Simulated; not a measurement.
## AuCu3-type HfIr₃

Computed with an electronic-structure code (plane waves, PAW, 420 eV cutoff): PBE, scalar-relativistic, no spin polarisation, Γ-centred 8×8×8 mesh, 0.05 eV Gaussian smearing. The datasets are the program's generated set soft_2.

```
Hf Ir
1.0
     3.96822    0.00000    0.00000
     0.00000    3.96822    0.00000
     0.00000    0.00000    3.96822
Hf Ir
1 3
Direct
  0.00000 0.00000 0.00000
  0.00000 0.50000 0.50000
  0.50000 0.50000 0.00000
  0.50000 0.00000 0.50000
```

The start was a prototype's sites filled with these elements; the Crystallography Open Database holds the compound in this structure.

Problem. Which orbitals carry the states at the Fermi level, and how many states are there?

Solution. Within 0.1 eV of it: Ir 5d 81 %, Hf 5d 10 % (shares among the projected shells). The density of states at the Fermi level is about 2.9 states/eV per cell, averaged over 0.3 eV.

Density of states (tetrahedra, averaged over 0.4 eV; states/eV per cell of 4 atoms; energy in eV from the Fermi level; projections on Löwdin-orthogonalised atomic orbitals, summed over sites):

```csv
E,total,Ir 5d,Hf 5d,Ir 6s,Hf 6s,Ir 5p
-5.65,3.5,2.0,0.5,0.7,0.3,0.0
-5.25,5.1,3.4,0.7,0.6,0.3,0.0
-4.85,5.2,4.1,0.6,0.3,0.2,0.0
-4.45,4.8,4.0,0.5,0.2,0.1,0.0
-4.05,3.5,3.0,0.3,0.1,0.0,0.0
-3.65,4.4,3.8,0.4,0.1,0.0,0.0
-3.25,5.0,4.3,0.4,0.1,0.0,0.0
-2.85,5.8,4.9,0.4,0.3,0.0,0.0
-2.45,4.3,3.6,0.3,0.3,0.0,0.0
-2.05,7.2,6.0,0.7,0.3,0.1,0.0
-1.65,5.6,4.6,0.6,0.2,0.0,0.0
-1.25,5.5,4.6,0.6,0.1,0.1,0.0
-0.85,5.3,4.5,0.4,0.1,0.1,0.0
-0.45,4.5,3.2,0.6,0.1,0.2,0.0
-0.05,3.2,2.4,0.3,0.1,0.1,0.0
0.35,1.7,1.4,0.1,0.1,0.1,0.0
0.75,1.6,1.4,0.1,0.0,0.0,0.0
1.15,2.2,2.0,0.1,0.0,0.0,0.0
1.55,0.9,0.8,0.0,0.0,0.0,0.0
1.95,0.2,0.1,0.0,0.0,0.0,0.0
2.35,1.6,0.5,0.7,0.2,0.0,0.0
2.75,4.9,1.8,2.3,0.5,0.0,0.0
3.15,5.1,1.9,2.4,0.5,0.0,0.0
3.55,5.8,2.1,3.0,0.5,0.1,0.0
3.95,1.8,0.4,1.1,0.2,0.0,0.0
4.35,1.5,0.3,0.9,0.1,0.0,0.0
4.75,1.4,0.3,0.9,0.1,0.1,0.0
5.15,1.1,0.2,0.7,0.1,0.0,0.0
```

With 77 valence electrons in the calculation's cell and no magnetic order, the bands, two electrons each, can't all be full or empty: band theory demands a metal. (Only strong correlation, outside this picture, could make a Mott insulator of it.)

These numbers lack spin–orbit coupling.

Run time: the PBE single point behind this (4 atoms in its input) took 24 s (wall time) on 2 threads of Arm Neoverse V2, with a peak memory of 0.47 GiB. Command: `dft run input.yaml --threads 2 --pin off --max-ram 2662MiB --backend cpu --events-out ev --progress --plain --runs-dir out`. The host was shared, and the program was a development build.
